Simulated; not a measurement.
Computed with DFT PBE, scalar-relativistic, plane waves, PAW. All cells share a 420 eV cutoff and Γ-centred k meshes spaced at most about 0.3 Å⁻¹ (about 0.25 or finer for metals, 2π included). No spin polarisation.

Temperature and zero-point effects are left out.

Compare these two cells of BiP₂, each relaxed at this level.

A.

Space group I-42d (No. 122). a = 4.360 Å, b = 4.360 Å, c = 15.715 Å, α = 90.00°, β = 90.00°, γ = 90.00°
```json
{"atom": "Bi", "site": "4a", "symmetry": "-4..", "x": "0.0000", "y": "0.0000", "z": "0.0000"}
{"atom": "P", "site": "8d", "symmetry": ".2.", "x": "0.4027", "y": "0.2500", "z": "0.1250"}
```

B.

Space group P4/mbm (No. 127). a = 7.062 Å, b = 7.062 Å, c = 3.051 Å, α = 90.00°, β = 90.00°, γ = 90.00°
```tsv
atom	site	symmetry	x	y	z
Bi	2a	4/m..	0.0000	0.0000	0.0000
P	4g	m.2m	0.1072	0.3928	0.0000
```

Question: Which would you expect to be lower, and how large is the difference?

Answer: B is lower, by 18 meV/atom. A has space group I-42d (No. 122), 24.9 Å³/atom and no gap on its mesh; B has space group P4/mbm (No. 127), 25.4 Å³/atom and no gap. Counting P atoms around Bi (those within 1.25 times the shortest such distance or 1.15 times the sum of covalent radii; a plus sign parts nearer from farther groups), A has Bi 4+4 and B has Bi 4. A holds P–P chains (shortest 2.34 Å); B holds P–P pairs (shortest 2.14 Å). Even the lower one lies +0.32 eV/atom against the reference forms of the elements (uncorrected), so neither is stable at this level. In A, Bi has 4 P at 2.85 Å and 4 P at 3.44 Å; P is surrounded by 2 P at 2.34 Å, 2 Bi at 2.85 Å and 2 Bi at 3.44 Å. In B, Bi is surrounded by 4 P at 2.88 Å and 2 Bi at 3.05 Å; P is surrounded by 1 P at 2.14 Å and 2 Bi at 2.88 Å. Both come from invented guesses. The lowest form computed isn't among them: it has space group R-3m (No. 166), 27.4 Å³/atom and lies 108 meV/atom below the best shown.

For metals, differences of a few meV/atom aren't resolved. Spin–orbit coupling, which can matter for Bi, is left out. Cells relaxed within their symmetry can be saddle points. Some candidate types were left out of the draw beforehand, so a known form may be missing.
